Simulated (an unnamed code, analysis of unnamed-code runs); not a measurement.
## U centre (hydride ion on a halide site) in NaI: local vibrational mode against experiment

Aim: the local vibrational mode of the U centre (hydride ion on a halide site) in NaI, to be set beside the measurement. Set-up: LDA, 64-site cell, LDA lattice, 420 eV, k: the single point 1/4 1/4 1/4. The model is a cell of 64 host atoms with 1 I taken out and 1 H put in. The frequencies come from force constants among the defect atom and its neighbours, with the masses of the isotopes named. A local or semilocal functional is the cheapest first rung.

What was measured. Threefold local mode of H-: 426.8 cm⁻¹, by infrared absorption (4.2-77 K) (quoted in “Electronic Absorption and Internal and External Vibrational Data of Atomic and Molecular Ions Doped in Alkali Halide Crystals (NSRDS-NBS 52)”, 1974, S. C. Jain, A. V. R. Warrier, S. K. Agarwal, quoting earlier work (1969)). Threefold local mode of D-: 318.5 cm⁻¹, by infrared absorption (4.2-77 K) (quoted in “Electronic Absorption and Internal and External Vibrational Data of Atomic and Molecular Ions Doped in Alkali Halide Crystals (NSRDS-NBS 52)”, 1974, S. C. Jain, A. V. R. Warrier, S. K. Agarwal, quoting earlier work (1969)). The calculation is set beside it at the end.

Main program and level: unnamed code; plane-wave PAW DFT, LDA; relaxation of all atoms of a defect supercell.

## (1) The structure

The cell holds 64 atoms: 32 Na, 31 I and 1 H. Its edges and angles: a = 12.524 Å, b = 12.524 Å, c = 12.524 Å, α = 90.0°, β = 90.0°, γ = 90.0°. It derives from NaI (space group Fm-3m). Nearest the centre at fractional (0.250, 0.500, 0.500): H31 at 0.00 Å, Na28 at 3.13 Å, Na12 at 3.13 Å, Na19 at 3.13 Å, Na25 at 3.13 Å, Na57 at 3.13 Å, Na27 at 3.13 Å, I14 at 4.43 Å.

The host's primitive cell comes from a first run (plane-wave PAW DFT, LDA; relaxation of the host's cell and atoms): vectors of 4.428, 4.428 and 4.428 Å. That is 30.70 Å³ an atom, 9.4 % under the diffraction cell's volume. The supercell is built on it.

## (2) Relaxation, charge 0

Every later number rests on the structure around the defect, so the atoms are relaxed at the host's lattice first.

relax/input.yaml

```yaml
relax:
  f_tol: 0.01
  max_steps: 80
  escape_saddle: false
crystal:
  lattice:
    - [12.52439608, 0.0, 0.0]
    - [0.0, 12.52439608, 0.0]
    - [0.0, 0.0, 12.52439608]
  atoms:
    - { symbol: Na, position: [0.0, 0.0, 0.0] }
    - { symbol: Na, position: [0.0, 0.25, 0.25] }
    - { symbol: Na, position: [0.25, 0.0, 0.25] }
    - { symbol: Na, position: [0.25, 0.25, 0.0] }
    - { symbol: I, position: [0.0, 0.0, 0.25] }
    - { symbol: I, position: [0.0, 0.25, 0.0] }
    - { symbol: I, position: [0.25, 0.0, 0.0] }
    - { symbol: I, position: [0.25, 0.25, 0.25] }
    - { symbol: Na, position: [0.0, 0.0, 0.5] }
    - { symbol: Na, position: [0.0, 0.25, 0.75] }
    - { symbol: Na, position: [0.25, 0.0, 0.75] }
    - { symbol: Na, position: [0.25, 0.25, 0.5] }
    - { symbol: I, position: [0.0, 0.0, 0.75] }
    - { symbol: I, position: [0.0, 0.25, 0.5] }
    - { symbol: I, position: [0.25, 0.0, 0.5] }
    - { symbol: I, position: [0.25, 0.25, 0.75] }
    - { symbol: Na, position: [0.0, 0.5, 0.0] }
    - { symbol: Na, position: [0.0, 0.75, 0.25] }
    - { symbol: Na, position: [0.25, 0.5, 0.25] }
    - { symbol: Na, position: [0.25, 0.75, 0.0] }
    - { symbol: I, position: [0.0, 0.5, 0.25] }
    - { symbol: I, position: [0.0, 0.75, 0.0] }
    - { symbol: I, position: [0.25, 0.5, 0.0] }
    - { symbol: I, position: [0.25, 0.75, 0.25] }
    - { symbol: Na, position: [0.0, 0.5, 0.5] }
    - { symbol: Na, position: [0.0, 0.75, 0.75] }
    - { symbol: Na, position: [0.25, 0.5, 0.75] }
    - { symbol: Na, position: [0.25, 0.75, 0.5] }
    - { symbol: I, position: [0.0, 0.5, 0.75] }
    - { symbol: I, position: [0.0, 0.75, 0.5] }
    - { symbol: H, position: [0.25, 0.5, 0.5] }
    - { symbol: I, position: [0.25, 0.75, 0.75] }
    - { symbol: Na, position: [0.5, 0.0, 0.0] }
    - { symbol: Na, position: [0.5, 0.25, 0.25] }
    - { symbol: Na, position: [0.75, 0.0, 0.25] }
    - { symbol: Na, position: [0.75, 0.25, 0.0] }
    - { symbol: I, position: [0.5, 0.0, 0.25] }
    - { symbol: I, position: [0.5, 0.25, 0.0] }
    - { symbol: I, position: [0.75, 0.0, 0.0] }
    - { symbol: I, position: [0.75, 0.25, 0.25] }
    - { symbol: Na, position: [0.5, 0.0, 0.5] }
    - { symbol: Na, position: [0.5, 0.25, 0.75] }
    - { symbol: Na, position: [0.75, 0.0, 0.75] }
    - { symbol: Na, position: [0.75, 0.25, 0.5] }
    - { symbol: I, position: [0.5, 0.0, 0.75] }
    - { symbol: I, position: [0.5, 0.25, 0.5] }
    - { symbol: I, position: [0.75, 0.0, 0.5] }
    - { symbol: I, position: [0.75, 0.25, 0.75] }
    - { symbol: Na, position: [0.5, 0.5, 0.0] }
    - { symbol: Na, position: [0.5, 0.75, 0.25] }
    - { symbol: Na, position: [0.75, 0.5, 0.25] }
    - { symbol: Na, position: [0.75, 0.75, 0.0] }
    - { symbol: I, position: [0.5, 0.5, 0.25] }
    - { symbol: I, position: [0.5, 0.75, 0.0] }
    - { symbol: I, position: [0.75, 0.5, 0.0] }
    - { symbol: I, position: [0.75, 0.75, 0.25] }
    - { symbol: Na, position: [0.5, 0.5, 0.5] }
    - { symbol: Na, position: [0.5, 0.75, 0.75] }
    - { symbol: Na, position: [0.75, 0.5, 0.75] }
    - { symbol: Na, position: [0.75, 0.75, 0.5] }
    - { symbol: I, position: [0.5, 0.5, 0.75] }
    - { symbol: I, position: [0.5, 0.75, 0.5] }
    - { symbol: I, position: [0.75, 0.5, 0.5] }
    - { symbol: I, position: [0.75, 0.75, 0.75] }
basis:
  ecutwfc: 420
  xc_grid: 2
hamiltonian:
  xc: lda
kpoints:
  mp_grid: { grid: [1, 1, 1], shift: [0.25, 0.25, 0.25] }
scf:
  occupations: { method: fermi_dirac, width: 0.01 }
  max_iter: 120
output:
  forces: true
checkpoint:
  write: "../relax.run"
  compress: false
  write_wavefunctions: true
  write_every: 100000
```

The run is started by

```sh
dft run input.yaml --threads 4 --pin off --max-ram 7536MiB --backend cpu --events-out ev --progress --plain --runs-dir out
```

Numbers of over 12 decimals in the logs are rounded to 6 here.

What it wrote:

```text
[... repeated set-up lines and file paths are left out, and long positions are rounded to six places ...]
Engine: dft, aarch64-unknown-linux-gnu
Pseudopotentials: kind: paw
Pseudopotential: Na, paw, valence charge 9, recommended cutoff 420 eV (normal), Na.paw
Pseudopotential: I, paw, valence charge 17, recommended cutoff 420 eV (normal), I.paw
Pseudopotential: H, paw, valence charge 1, recommended cutoff 420 eV (normal), H.paw
Functional definition: SPW92
  exchange = slater_x
  correlation = pw_c
Crystal: 64 atoms, lattice volume = 1964.583 Å³
Basis set: ecut = 420 eV, 38497 PW (Γ), exchange–correlation on 180×180×180 points (8 copies of the dense FFT grid, shifted against one another)
Bands: 490, of which v1, the nominal top of the filled ones, is band 408 counted from 1 (407 counted from 0)
Symmetry: 12 space group operations
k-points: 1
Non-local potential: Na, projectors of the file, l = 0: 3, l = 1: 2, l = 2: 1
Non-local potential: I, projectors of the file, l = 0: 2, l = 1: 2, l = 2: 2, l = 3: 2
Non-local potential: H, projectors of the file, l = 0: 2, l = 1: 1
PAW form: soft (Blöchl's): semilocal exchange-correlation on the pseudo side does not see the compensation charge
PAW frozen core: Na, regenerated for the run's functional, and the local potential with it (the file was generated under x = pbe(κ = 0.804, μ = 0.219515), c = pbe(β = 0.066725))
PAW frozen core: I, regenerated for the run's functional, and the local potential with it (the file was generated under x = pbe(κ = 0.804, μ = 0.219515), c = pbe(β = 0.066725))
PAW one-centre angular grid: Na, 110 points (default); XC on 64 Gauss nodes
PAW one-centre angular grid: I, 590 points (default); XC on 64 Gauss nodes
PAW one-centre angular grid: H, 110 points (default); XC on 64 Gauss nodes
Initial density: superposition of atomic densities (neutral atoms: chi_scale 0, normalization atom), corrected by the library's trained network
Initial wavefunctions: pseudopotential atomic-orbital guess
Functional: x = slater, c = lda
SCF iter   1: F=—  HF=-275057.174967 eV  |F-HF|=—  |Δ(HF+E_count)|=         —  Δρ=6.09e-3  dr2=3.59e-1  ethr=1.77e-3  ⟨swp⟩=7.0  Hψ=1849  notcnv=0  defer=44
preconditioner: auto → Resta (q_TF=auto, 2.357 Å⁻¹)  ε∞=2.8  [insulator: Δε(μ)=2.947 eV  Ē_g=9.957 eV  σ=0.010 eV  W_gap=1.00  n_scr=460 (ndim 8)  ℏωp=13.2 eV  f_vac=0.054  D(μ)=0.00/eV (n_scr^D=0)  ε∞_Penn≈2.8]
SCF iter   2: F=—  HF=-275057.008888 eV  |F-HF|=—  |Δ(HF+E_count)|=   1.66e-1  Δρ=2.21e-3  dr2=5.85e-2  ethr=4.40e-5  ⟨swp⟩=3.0  Hψ=984  notcnv=0  defer=74
SCF iter   3: F=—  HF=-275057.000148 eV  |F-HF|=—  |Δ(HF+E_count)|=   8.74e-3  Δρ=7.09e-4  dr2=8.16e-3  ethr=7.17e-6  ⟨swp⟩=3.0  Hψ=832  notcnv=0  defer=74
SCF iter   4: F=—  HF=-275056.999998 eV  |F-HF|=—  |Δ(HF+E_count)|=   1.50e-4  Δρ=8.79e-5  dr2=2.11e-4  ethr=1.00e-6  ⟨swp⟩=2.0  Hψ=424  notcnv=0  defer=74
SCF iter   5: F=—  HF=-275056.999823 eV  |F-HF|=—  |Δ(HF+E_count)|=   1.75e-4  Δρ=3.02e-5  dr2=1.83e-5  ethr=2.58e-8  ⟨swp⟩=2.0  Hψ=711  notcnv=0  defer=74
SCF iter   6: F=-275056.999826 eV  HF=-275056.999826 eV  |F-HF|=2.55e-7  |Δ(HF+E_count)|=   2.46e-6  Δρ=6.46e-6  dr2=1.25e-6  ethr=3.06e-10  ⟨swp⟩=4.0  Hψ=1519  notcnv=0
SCF 1 converged in 6 iterations: F = -275056.999826 eV  dr2 = 1.25e-6
  greatest PAW one-centre occupation: 1.000 electrons in one spin orbital (limit 2), on the I atom at site 36 (counted from 0), in its partial waves of l = 2
relax step   1: F+E_penalty+E_count = -275056.99982554 eV  Δ(F+E_penalty+E_count) = +0.000e0 eV  max|allowed force component| = 2.730e-1 eV/Å  Δτ_max = 0.0000 Å  (6 SCF iters, dr2 threshold 2.50e-6 eV, accepted)
[... the SCF cycles and remarks between the steps are left out from here to the last step ...]
relax step   2: F+E_penalty+E_count = -275057.15313629 eV  Δ(F+E_penalty+E_count) = -1.533e-1 eV  max|allowed force component| = 1.429e-1 eV/Å  Δτ_max = 0.1222 Å  (6 SCF iters, dr2 threshold 4.66e-6 eV, accepted)
relax step   3: F+E_penalty+E_count = -275057.23065802 eV  Δ(F+E_penalty+E_count) = -7.752e-2 eV  max|allowed force component| = 4.426e-2 eV/Å  Δτ_max = 0.1670 Å  (6 SCF iters, dr2 threshold 1.28e-6 eV, accepted)
relax step   4: F+E_penalty+E_count = -275057.23548116 eV  Δ(F+E_penalty+E_count) = -4.823e-3 eV  max|allowed force component| = 2.489e-2 eV/Å  Δτ_max = 0.0223 Å  (6 SCF iters, dr2 threshold 1.88e-7 eV, accepted)
SCF iter   1: F=—  HF=-275057.238490 eV  |F-HF|=—  |Δ(HF+E_count)|=         —  Δρ=5.53e-4  dr2=3.58e-3  ethr=4.14e-6  ⟨swp⟩=6.0  Hψ=1403  notcnv=0  defer=74
SCF iter   2: F=—  HF=-275057.237150 eV  |F-HF|=—  |Δ(HF+E_count)|=   1.34e-3  Δρ=2.86e-4  dr2=1.04e-3  ethr=4.39e-7  ⟨swp⟩=2.0  Hψ=624  notcnv=0  defer=74
SCF iter   3: F=—  HF=-275057.236657 eV  |F-HF|=—  |Δ(HF+E_count)|=   4.93e-4  Δρ=1.86e-5  dr2=5.82e-6  ethr=1.28e-7  ⟨swp⟩=2.0  Hψ=810  notcnv=0  defer=74
SCF iter   4: F=—  HF=-275057.237101 eV  |F-HF|=—  |Δ(HF+E_count)|=   4.44e-4  Δρ=6.51e-6  dr2=1.01e-6  ethr=7.13e-10  ⟨swp⟩=2.0  Hψ=792  notcnv=0  defer=74
SCF iter   5: F=-275057.237101 eV  HF=-275057.237101 eV  |F-HF|=5.82e-10  |Δ(HF+E_count)|=   3.66e-8  Δρ=1.03e-6  dr2=3.13e-8  ethr=1.23e-11  ⟨swp⟩=3.0  Hψ=1903  notcnv=0
SCF 5 converged in 5 iterations: F = -275057.237101 eV  dr2 = 3.13e-8
relax step   5: F+E_penalty+E_count = -275057.23710093 eV  Δ(F+E_penalty+E_count) = -1.620e-3 eV  max|allowed force component| = 1.701e-3 eV/Å  Δτ_max = 0.0095 Å  (5 SCF iters, accepted)
NSCF: frozen V_eff on 1 k-points
the band table was solved once a step of the walk had ended and its energy, with any forces and stress, was formed, with the checks that follow a solve (1903 applications of the Hamiltonian). They found nothing against the state; [...]
SCF converged after 5 iterations
Free energy (F): -275057.237101 eV
Harris-Foulkes:  -275057.237101 eV  (|F-HF|=5.82e-10)
Internal energy: -275057.237101 eV  (E = F + TS)
E sigma→0 (E₀):  -275057.237101 eV
Fermi energy:    5.721210 eV
--- Per-component energies (eV) ---
  E_band       = -18866.267188
  E_kinetic    = 9782.308484
  E_local      = -102673.053977  (includes V_loc(G=0)·N_el)
  E_nonlocal   = 1095.450492
  E_hartree    = 46441.245176
  E_xc         = -5190.357088
  E_vxc        = -5608.193611  (∫ρ·V_xc dr)
  E_paw        = -152312.675274  (= ΣΔE_a)
  E_vpaw       = -14345.265874  (= ΣTr[D̂ρ^β])
  E_aug_tail   = 0.000280  (compensation charges beyond the density's cutoff)
  E_ewald      = -72228.881340
  E_core_change = 28.726147  (= ΣΔE_core)
  E_smearing   = -0.000000  (= −TS)
  E_closure    = 0.000000  (closes the sum)
  Σ components = -275057.237101   (vs F -275057.237101, Δ=0.00e0)
--- Forces (eV/Å), atoms counted from 1 ---
  atom   1  Na    -0.00170084    -0.00000215    -0.00000215
  atom   2  Na     0.00060253     0.00060253     0.00060253
  [... 9 atoms left out ...]
  atom  12  Na     0.00010855    -0.00116899     0.00010855
  [... 1 atom left out ...]
  atom  14  I     -0.00004061    -0.00004061    -0.00016469
  [... 4 atoms left out ...]
  atom  19  Na     0.00010855     0.00010855    -0.00116899
  [... 1 atom left out ...]
  atom  21  I     -0.00004061    -0.00016469    -0.00004061
  [... 3 atoms left out ...]
  atom  25  Na    -0.00116899     0.00010855     0.00010855
  [... 1 atom left out ...]
  atom  27  Na    -0.00010855    -0.00010855     0.00116899
  atom  28  Na    -0.00010855     0.00116899    -0.00010855
  [... 2 atoms left out ...]
  atom  31  H     -0.00000000     0.00000000     0.00000000
  [... 21 atoms left out ...]
  atom  53  I     -0.00014534    -0.00000000     0.00014534
  [... 3 atoms left out ...]
  atom  57  Na     0.00116899    -0.00010855    -0.00010855
  [... 7 atoms left out ...]
  max |Σ_I F_I| component: 1.03e-18 eV/Å
--- Band table (eV) ---
  k-point 0: bands = ["-46.3820", "-46.3818", "-46.3818", "-46.3818", [... 482 left out ...] "11.2586", "11.2586", "11.2926", "11.3379"]
--- Relaxed structure (5 steps of the walk, 5 accepted, 0 SCFs on fresh bases) ---
  F+E_penalty+E_count = -275057.23710093 eV   max|allowed force component| = 1.701e-3 eV/Å
  atoms:
    - { symbol: Na, position: [0.000250, -2.6514889584819545e-6, -2.651488958481736e-6] }
    - { symbol: Na, position: [-0.000207, 0.249793, 0.249793] }
    [... 9 atoms left out ...]
    - { symbol: Na, position: [0.250011, 0.273793, 0.500011] }
    [... 1 atom left out ...]
    - { symbol: I, position: [0.002390, 0.252390, 0.500003] }
    [... 4 atoms left out ...]
    - { symbol: Na, position: [0.250011, 0.500011, 0.273793] }
    [... 1 atom left out ...]
    - { symbol: I, position: [0.002390, 0.500003, 0.252390] }
    [... 3 atoms left out ...]
    - { symbol: Na, position: [0.023793, 0.500011, 0.500011] }
    [... 1 atom left out ...]
    - { symbol: Na, position: [0.249989, 0.499989, 0.726207] }
    - { symbol: Na, position: [0.249989, 0.726207, 0.499989] }
    [... 2 atoms left out ...]
    - { symbol: H, position: [0.250000, 0.500000, 0.500000] }
    [... 21 atoms left out ...]
    - { symbol: I, position: [0.497638, 0.500000, 0.252362] }
    [... 3 atoms left out ...]
    - { symbol: Na, position: [0.476207, 0.499989, 0.499989] }
    [... 7 atoms left out ...]
```

It took 96 s on 4 threads of Arm Neoverse V2, shared host; peak memory 4.5 GiB; 6.2 min of CPU time.

[end of part 1 of 2]

[Logs are printed without paths, hosts, clocks, repeated set-up lines and the standing remarks that a program may print on its own settings, such as how far it seeks lower states.]

[Hosts, paths, dates, database ids (printed as entryN), source tags and the programs' standing remarks are cut or masked in the printed files.]

[For some hosts the program warned that the k-mesh of the response run may be too coarse for force constants and the static dielectric constant; such warnings are not shown here.]
